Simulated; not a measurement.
# Si8H2O16 defect cell: single point

Aim: for Si8H2O16 defect cell, 3 runs in a chain (single point).

Computed with an electronic-structure code (DFT HSE06, scalar-relativistic, plane waves, PAW, unless a step's input says otherwise).

### Step 1. The structure to begin with

The structure is tetragonal, space group P-42m (No. 111). The conventional cell has a = 7.400 Å, b = 7.400 Å, c = 7.400 Å, α = 90.00°, β = 90.00°, γ = 90.00°. Around Si (site symmetry -42m) lie 4 O at 1.60 Å. Around Si (site symmetry 222) lie 4 O at 1.60 Å. Si (site symmetry m) is surrounded by 4 O at 1.60 Å. O (site symmetry m) is surrounded by 2 Si at 1.60 Å. O (site symmetry 1) is surrounded by 2 Si at 1.60 Å. Around H (site symmetry 2mm) lie 1 H at 0.91 Å.

Structure file:

```cif
data_structure
_symmetry_space_group_name_H-M 'P 1'
_symmetry_Int_Tables_number 1
_cell_length_a 7.4000
_cell_length_b 7.4000
_cell_length_c 7.4000
_cell_angle_alpha 90.000
_cell_angle_beta 90.000
_cell_angle_gamma 90.000
_cell_volume 405.22
loop_
_atom_site_label
_atom_site_type_symbol
_atom_site_fract_x
_atom_site_fract_y
_atom_site_fract_z
_atom_site_occupancy
Si1 Si 0.00000 0.00000 0.00000 1
Si2 Si 0.00000 0.50000 0.50000 1
Si3 Si 0.50000 0.50000 0.00000 1
Si4 Si 0.50000 0.00000 0.50000 1
Si5 Si 0.75000 0.25000 0.75000 1
Si6 Si 0.25000 0.25000 0.25000 1
Si7 Si 0.25000 0.75000 0.75000 1
Si8 Si 0.75000 0.75000 0.25000 1
O1 O 0.12500 0.12500 0.12500 1
O2 O 0.87500 0.37500 0.62500 1
O3 O 0.37500 0.62500 0.87500 1
O4 O 0.62500 0.87500 0.37500 1
O5 O 0.37500 0.87500 0.62500 1
O6 O 0.87500 0.62500 0.37500 1
O7 O 0.62500 0.37500 0.87500 1
O8 O 0.12500 0.62500 0.62500 1
O9 O 0.87500 0.87500 0.12500 1
O10 O 0.37500 0.12500 0.37500 1
O11 O 0.37500 0.37500 0.12500 1
O12 O 0.87500 0.12500 0.87500 1
O13 O 0.62500 0.12500 0.62500 1
O14 O 0.12500 0.87500 0.87500 1
O15 O 0.12500 0.37500 0.37500 1
O16 O 0.62500 0.62500 0.12500 1
H1 H 0.43851 0.50000 0.50000 1
H2 H 0.56149 0.50000 0.50000 1
```

### Step 2. Single point: Si8H2O16 defect cell, no spin

input.yaml reads:

```yaml
crystal:
  lattice:
    - [7.4, 0.0, 0.0]
    - [0.0, 7.4, 0.0]
    - [0.0, 0.0, 7.4]
  atoms:
    - { symbol: Si, position: [0.0, 0.0, 0.0] }
    - { symbol: Si, position: [0.0, 0.5, 0.5] }
    - { symbol: Si, position: [0.5, 0.5, 0.0] }
    - { symbol: Si, position: [0.5, 0.0, 0.5] }
    - { symbol: Si, position: [0.75, 0.25, 0.75] }
    - { symbol: Si, position: [0.25, 0.25, 0.25] }
    - { symbol: Si, position: [0.25, 0.75, 0.75] }
    - { symbol: Si, position: [0.75, 0.75, 0.25] }
    - { symbol: O, position: [0.125, 0.125, 0.125] }
    - { symbol: O, position: [0.875, 0.375, 0.625] }
    - { symbol: O, position: [0.375, 0.625, 0.875] }
    - { symbol: O, position: [0.625, 0.875, 0.375] }
    - { symbol: O, position: [0.375, 0.875, 0.625] }
    - { symbol: O, position: [0.875, 0.625, 0.375] }
    - { symbol: O, position: [0.625, 0.375, 0.875] }
    - { symbol: O, position: [0.125, 0.625, 0.625] }
    - { symbol: O, position: [0.875, 0.875, 0.125] }
    - { symbol: O, position: [0.375, 0.125, 0.375] }
    - { symbol: O, position: [0.375, 0.375, 0.125] }
    - { symbol: O, position: [0.875, 0.125, 0.875] }
    - { symbol: O, position: [0.625, 0.125, 0.625] }
    - { symbol: O, position: [0.125, 0.875, 0.875] }
    - { symbol: O, position: [0.125, 0.375, 0.375] }
    - { symbol: O, position: [0.625, 0.625, 0.125] }
    - { symbol: H, position: [0.43851351, 0.5, 0.5] }
    - { symbol: H, position: [0.56148649, 0.5, 0.5] }
scf:
  occupations: { method: gaussian, width: 0.02 }
output:
  stress: false
  eigenvalues: true
kpoints:
  mp_grid: { grid: [2, 2, 2] }
hamiltonian:
  xc: hse06
```

On the command line:

```bash
dft run input.yaml --threads 8 --pin off --max-ram 32768MiB --backend cpu --events-out ev --progress --plain --runs-dir out
```

Output, cut to the lines that bear on the results:

```text
Warning: RAYON_NUM_THREADS=8 ignored (pool sized by the plan → 8); use --threads N
[...]
Pseudopotentials: kind: paw
Pseudopotential: Si, paw, valence charge 4, recommended cutoff 420 eV (normal), Si.paw
Pseudopotential: O, paw, valence charge 6, recommended cutoff 420 eV (normal), O.paw
Pseudopotential: H, paw, valence charge 1, recommended cutoff 420 eV (normal), H.paw
Functional definition: HSE06
[...]
Crystal: 26 atoms, lattice volume = 405.224 Å³
Basis set: ecut = 420 eV, 7881 PW (Γ)
Bands: 91, of which v1, the nominal top of the filled ones, is band 65 counted from 1 (64 counted from 0)
Symmetry: 8 space group operations
Space group: P-42m (ITA 111), of the structure as read, at distance tolerance 7.4e-5 Å
k-points: 6 of 8
[...]
SCF iter   1: F=—  HF=-14223.626674 eV  |F-HF|=—  |Δ(HF+E_count)|=         —  Δρ=1.38e-3  dr2=6.97e-3  ethr=1.77e-3  ⟨swp⟩=11.8  Hψ=3099  notcnv=0
[...]
SCF 1 stopped early in 3 iterations: F = -14223.632417 eV  dr2 = 1.34e-4
[...]
Frozen-core exchange: fock
[...]
SCF 2 stopped early in 6 iterations: F = -14226.640162 eV  dr2 = 8.56e-6
hybrid outer 1: dexx = +4.315e-2 eV, tail = 7.60e-5 eV
[...]
Frozen-core exchange: fock
[...]
SCF iter   5: F=-14226.640490 eV  HF=-14226.640490 eV  |F-HF|=1.62e-9  |Δ(HF+E_count)|=   3.20e-8  Δρ=9.16e-7  dr2=1.71e-9  ethr=1.07e-12  ⟨swp⟩=3.7  Hψ=2532  notcnv=0  defer=4
[...]
hybrid outer 2: dexx = +1.020e-6 eV, tail = 1.85e-8 eV, Δε = 1.34e-3 eV (about 2.47e-5 eV left of the loop's levels)
hybrid SCF converged: 2 outer / 11 inner (+3 warm-up), last move |dexx| = 1.02e-6 eV, tail = 1.85e-8 eV
Stability not checked: this state was not tested for a lower state beside it, because the functional holds exact exchange (a hybrid, or Hartree-Fock), whose exchange loop this test does not read (fock_operator; see scf.lower_state_search)
Free energy (F): -14226.640490 eV
Frozen-core exchange: fock
[...]
E sigma→0 (E₀):  -14226.640490 eV
Fermi energy:    2.742957 eV
[...]
--- Band table (eV; the first three rows and the last of 6) ---
[...]
```

It took 33 s on 8 threads of Intel Xeon Platinum 8259CL at 2.50GHz (Skylake/Cascade Lake), shared host; peak memory 5.3 GiB.

### Step 3. Single point

Edit input.yaml of step 2 so:

```diff
@@ -30,4 +30,4 @@
     - { symbol: O, position: [0.625, 0.625, 0.125] }
-    - { symbol: H, position: [0.43851351, 0.5, 0.5] }
-    - { symbol: H, position: [0.56148649, 0.5, 0.5] }
+    - { symbol: H, position: [0.43243243, 0.5, 0.5] }
+    - { symbol: H, position: [0.56756757, 0.5, 0.5] }
 scf:
```

On the command line:

```bash
dft run input.yaml --threads 8 --pin off --max-ram 32768MiB --backend cpu --events-out ev --progress --plain --runs-dir out
```

Output, cut to the lines that bear on the results:

```text
Warning: RAYON_NUM_THREADS=8 ignored (pool sized by the plan → 8); use --threads N
[...]
[... 5 set-up lines as earlier in the session ...]
[...]
Crystal: 26 atoms, lattice volume = 405.224 Å³
Basis set: ecut = 420 eV, 7881 PW (Γ)
Bands: 91, of which v1, the nominal top of the filled ones, is band 65 counted from 1 (64 counted from 0)
[... 2 set-up lines as earlier in the session ...]
k-points: 6 of 8
[...]
SCF iter   1: F=—  HF=-14223.271608 eV  |F-HF|=—  |Δ(HF+E_count)|=         —  Δρ=1.39e-3  dr2=7.48e-3  ethr=1.77e-3  ⟨swp⟩=12.2  Hψ=3112  notcnv=0
[...]
SCF 1 stopped early in 3 iterations: F = -14223.277119 eV  dr2 = 1.33e-4
[...]
Frozen-core exchange: fock
[...]
SCF 2 stopped early in 6 iterations: F = -14226.260695 eV  dr2 = 8.51e-6
hybrid outer 1: dexx = +4.329e-2 eV, tail = 7.59e-5 eV
[...]
Frozen-core exchange: fock
[...]
SCF iter   5: F=-14226.261017 eV  HF=-14226.261017 eV  |F-HF|=1.96e-9  |Δ(HF+E_count)|=   3.37e-8  Δρ=9.96e-7  dr2=2.07e-9  ethr=1.35e-12  ⟨swp⟩=3.7  Hψ=2462  notcnv=0  defer=4
[...]
hybrid outer 2: dexx = +1.017e-6 eV, tail = 1.94e-8 eV, Δε = 1.51e-3 eV (about 2.86e-5 eV left of the loop's levels)
hybrid SCF converged: 2 outer / 11 inner (+3 warm-up), last move |dexx| = 1.02e-6 eV, tail = 1.94e-8 eV
Stability not checked: this state was not tested for a lower state beside it, because the functional holds exact exchange (a hybrid, or Hartree-Fock), whose exchange loop this test does not read (fock_operator; see scf.lower_state_search)
Free energy (F): -14226.261017 eV
Frozen-core exchange: fock
[...]
E sigma→0 (E₀):  -14226.261017 eV
Fermi energy:    2.753337 eV
[...]
--- Band table (eV; the first three rows and the last of 6) ---
[...]
```

Run time: 32 s. Hardware: 8 threads of Intel Xeon Platinum 8259CL at 2.50GHz (Skylake/Cascade Lake), shared host; peak memory 5.3 GiB.

### Step 4. Single point

Edit input.yaml of step 3 so:

```diff
@@ -30,4 +30,4 @@
     - { symbol: O, position: [0.625, 0.625, 0.125] }
-    - { symbol: H, position: [0.43243243, 0.5, 0.5] }
-    - { symbol: H, position: [0.56756757, 0.5, 0.5] }
+    - { symbol: H, position: [0.42567568, 0.5, 0.5] }
+    - { symbol: H, position: [0.57432432, 0.5, 0.5] }
 scf:
```

On the command line:

```bash
dft run input.yaml --threads 8 --pin off --max-ram 32768MiB --backend cpu --events-out ev --progress --plain --runs-dir out
```

Output, cut to the lines that bear on the results:

```text
Warning: RAYON_NUM_THREADS=8 ignored (pool sized by the plan → 8); use --threads N
[...]
[... 5 set-up lines as earlier in the session ...]
[...]
Crystal: 26 atoms, lattice volume = 405.224 Å³
Basis set: ecut = 420 eV, 7881 PW (Γ)
Bands: 91, of which v1, the nominal top of the filled ones, is band 65 counted from 1 (64 counted from 0)
[... 2 set-up lines as earlier in the session ...]
k-points: 6 of 8
[...]
SCF iter   1: F=—  HF=-14222.821784 eV  |F-HF|=—  |Δ(HF+E_count)|=         —  Δρ=1.40e-3  dr2=8.77e-3  ethr=1.77e-3  ⟨swp⟩=12.3  Hψ=3102  notcnv=0
[...]
SCF 1 stopped early in 3 iterations: F = -14222.827160 eV  dr2 = 1.51e-4
[...]
Frozen-core exchange: fock
[...]
SCF 2 stopped early in 6 iterations: F = -14225.781417 eV  dr2 = 9.58e-6
hybrid outer 1: dexx = +4.348e-2 eV, tail = 7.81e-5 eV
[...]
Frozen-core exchange: fock
[...]
SCF iter   5: F=-14225.781733 eV  HF=-14225.781733 eV  |F-HF|=1.64e-9  |Δ(HF+E_count)|=   4.19e-8  Δρ=8.95e-7  dr2=1.82e-9  ethr=1.12e-12  ⟨swp⟩=3.2  Hψ=2556  notcnv=0
[...]
hybrid outer 2: dexx = +1.074e-6 eV, tail = 1.87e-8 eV, Δε = 1.52e-3 eV (about 2.80e-5 eV left of the loop's levels)
hybrid SCF converged: 2 outer / 11 inner (+3 warm-up), last move |dexx| = 1.07e-6 eV, tail = 1.87e-8 eV
Stability not checked: this state was not tested for a lower state beside it, because the functional holds exact exchange (a hybrid, or Hartree-Fock), whose exchange loop this test does not read (fock_operator; see scf.lower_state_search)
Free energy (F): -14225.781733 eV
Frozen-core exchange: fock
[...]
E sigma→0 (E₀):  -14225.781733 eV
Fermi energy:    2.764357 eV
[...]
--- Band table (eV; the first three rows and the last of 6) ---
[...]
```

Run time: 33 s. Hardware: 8 threads of Intel Xeon Platinum 8259CL at 2.50GHz (Skylake/Cascade Lake), shared host; peak memory 5.3 GiB.

### Step 5. Results

```
step  energy above the lowest (eV)  gap on the mesh (eV)  time
   2                         0.000                  7.41  33 s
   3                         0.379                  7.42  32 s
   4                         0.859                  7.43  33 s
```

In words: The values hold for the settings typed; their convergence was not tested in this session.
